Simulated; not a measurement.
Method: DFT PBE, scalar-relativistic, plane waves, PAW. All cells share a 420 eV cutoff and Γ-centred k meshes spaced about 0.3 Å⁻¹ or finer (0.25 for metals, 2π included). No spin polarisation.

All energies are static (0 K, no zero-point motion).

Two forms of LuIn2SiAu2 were relaxed alike.

A.

```cif
data_structure
_symmetry_space_group_name_H-M 'P4/mmm'
_symmetry_Int_Tables_number 123
_cell_length_a 3.5536
_cell_length_b 3.5536
_cell_length_c 10.2364
_cell_angle_alpha 90.000
_cell_angle_beta 90.000
_cell_angle_gamma 90.000
_cell_volume 129.26
loop_
_atom_site_label
_atom_site_type_symbol
_atom_site_symmetry_multiplicity
_atom_site_Wyckoff_symbol
_atom_site_fract_x
_atom_site_fract_y
_atom_site_fract_z
_atom_site_occupancy
Lu1 Lu 1 a 0.00000 0.00000 0.00000 1
In1 In 2 g 0.00000 0.00000 0.66132 1
Si1 Si 1 d 0.50000 0.50000 0.50000 1
Au1 Au 2 h 0.50000 0.50000 0.83889 1
```

B.

```cif
data_structure
_symmetry_space_group_name_H-M 'R-3m:H'
_symmetry_Int_Tables_number 166
_cell_length_a 5.1561
_cell_length_b 5.1561
_cell_length_c 17.3097
_cell_angle_alpha 90.000
_cell_angle_beta 90.000
_cell_angle_gamma 120.000
_cell_volume 398.53
loop_
_atom_site_label
_atom_site_type_symbol
_atom_site_symmetry_multiplicity
_atom_site_Wyckoff_symbol
_atom_site_fract_x
_atom_site_fract_y
_atom_site_fract_z
_atom_site_occupancy
Lu1 Lu 3 a 0.00000 0.00000 0.00000 1
In1 In 6 c 0.33333 0.66667 0.86387 1
Si1 Si 3 b 0.66667 0.33333 0.83333 1
Au1 Au 6 c 0.66667 0.33333 0.97629 1
```

Question: Which would you expect to be lower, and how large is the difference?

Answer: B is lower, by 22 meV/atom. A has space group P4/mmm (No. 123), 21.5 Å³/atom and no gap on its mesh; B has space group R-3m (No. 166), 22.1 Å³/atom and no gap. Counting Au, In or Lu atoms around Si (for each partner element, those within 1.25 times its shortest distance or 1.15 times the sum of covalent radii, where it is the nearest in units of that sum or under 1.3; a plus sign parts groups by distance over the sum of covalent radii; the shortest distance is added where it exceeds 1.18 times the sum of covalent radii), A has Si 8 from 3.0 Å and B has Si 2+6. In A, around Lu lie 8 Au at 3.01 Å, 2 In at 3.47 Å and 4 Lu at 3.55 Å; In has 4 Si at 3.01 Å, 4 Au at 3.10 Å, 1 In at 3.30 Å, 1 Lu at 3.47 Å and 4 In at 3.55 Å; around Si lie 8 In at 3.01 Å, 2 Au at 3.47 Å and 4 Si at 3.55 Å; around Au lie 4 Lu at 3.01 Å, 4 In at 3.10 Å, 1 Au at 3.30 Å, 1 Si at 3.47 Å and 4 Au at 3.55 Å. In B, Lu has 6 Au at 3.01 Å and 2 In at 3.41 Å; around In lie 1 Au at 2.77 Å, 3 Si at 3.02 Å, 3 In at 3.16 Å and 1 Lu at 3.41 Å; around Si lie 2 Au at 2.47 Å and 6 In at 3.02 Å; around Au lie 1 Si at 2.47 Å, 1 In at 2.77 Å, 3 Lu at 3.01 Å and 3 Au at 3.09 Å. Both come from trial cells of a structure search, whose lowest cell (P-4m2, 21.6 Å³/atom) lies 113 meV/atom below the lower of the two.

The k mesh leaves some 4 meV/atom of noise in the energy of each metallic cell. These runs have no spin–orbit coupling, which can matter for Au. Cells relaxed within their symmetry can be saddle points. Some types were kept out of the candidates beforehand, so the set may lack a known form.

Timing: 3 of the runs behind this (PBE cell relaxation; inputs of 6 atoms) took 14 s to 2.1 min of wall time each, on one thread of AMD EPYC 9R45 (Zen 5). Launch command: `dft run input.yaml --threads 1 --pin off --max-ram 2560MiB --backend cpu --events-out ev --progress --plain --runs-dir out`. The hosts were shared with other jobs. The program was a development build.
